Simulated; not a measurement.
**CdH2 (H1 sheet): a single-point run**

Wanted: a converged single-point run for CdH2 (H1 sheet), and a check of what comes out. The structure is shown as the input types it.

Program: an electronic-structure code. Level of theory: DFT, r2SCAN, all-electron LAPW, scalar-relativistic. These are calculated values, not measurements.

**1. The structure to begin with**

The structure is hexagonal, space group P-6m2 (No. 187). Conventional cell: a = 3.272 Å, b = 3.272 Å, c = 18.536 Å, α = 90.00°, β = 90.00°, γ = 120.00°. Cd (site symmetry -6m2) is surrounded by 6 H at 2.28 Å. H (site symmetry 3m) is surrounded by 3 Cd at 2.28 Å.

Structure file:

```
Cd H
1.0
     3.27173    0.00000    0.00000
    -1.63587    2.83340    0.00000
     0.00000    0.00000   18.53610
Cd H
1 2
Direct
  0.00000 0.00000 0.50000
  0.33333 0.66667 0.56841
  0.33333 0.66667 0.43159
```

**2. The run**

input.yaml

```yaml
crystal:
  lattice:
    - [3.2717321161, 0.0, 0.0]
    - [-1.635866058, 2.8334031269, 0.0]
    - [0.0, 0.0, 18.5361]
  atoms:
    - { symbol: Cd, position: [0.0, 0.0, 0.5] }
    - { symbol: H, position: [0.3333333333, 0.6666666667, 0.5684109359] }
    - { symbol: H, position: [0.3333333333, 0.6666666667, 0.4315890641] }
kpoints:
  mp_grid: { grid: [0, 12, 1] }
  band_path:
    path:
      - [0.0, 0.0, 0.0]
      - [0.5, 0.0, 0.0]
      - [0.3333333333, 0.3333333333, 0.0]
      - [0.0, 0.0, 0.0]
      - [0.0, 0.0, 0.5]
      - [0.5, 0.0, 0.5]
      - [0.3333333333, 0.3333333333, 0.5]
      - [0.0, 0.0, 0.5]
      - [0.5, 0.0, 0.5]
    npoints: 8
scf:
  occupations: { method: fermi_dirac, width: 0.02 }
  max_iter: 100
hamiltonian:
  xc: r2scan
  pseudopotentials: { kind: all_electron, lapw: { basis_error: 0.001 } }
output:
  forces: true
  stress: true
  eigenvalues: true
efield:
  axis: 3
  amplitude: 0
  dipole_correction: true
```

On the command line:

```console
> dft run input.yaml --threads 2 --pin off --max-ram 4096MiB --backend cpu --events-out ev --progress --plain --runs-dir out
```

Q: Will this input give a usable result? If not, why, and what should change?

The program refused the input before any cycle. It says: «invalid value for `kpoints.mp_grid.grid`: each dimension must be in 1..=255»

Look at the input: kpoints.mp_grid.grid is [0, 12, 1]. The k-point mesh is ill-defined.

Remedy: set kpoints.mp_grid.grid to [12, 12, 1].
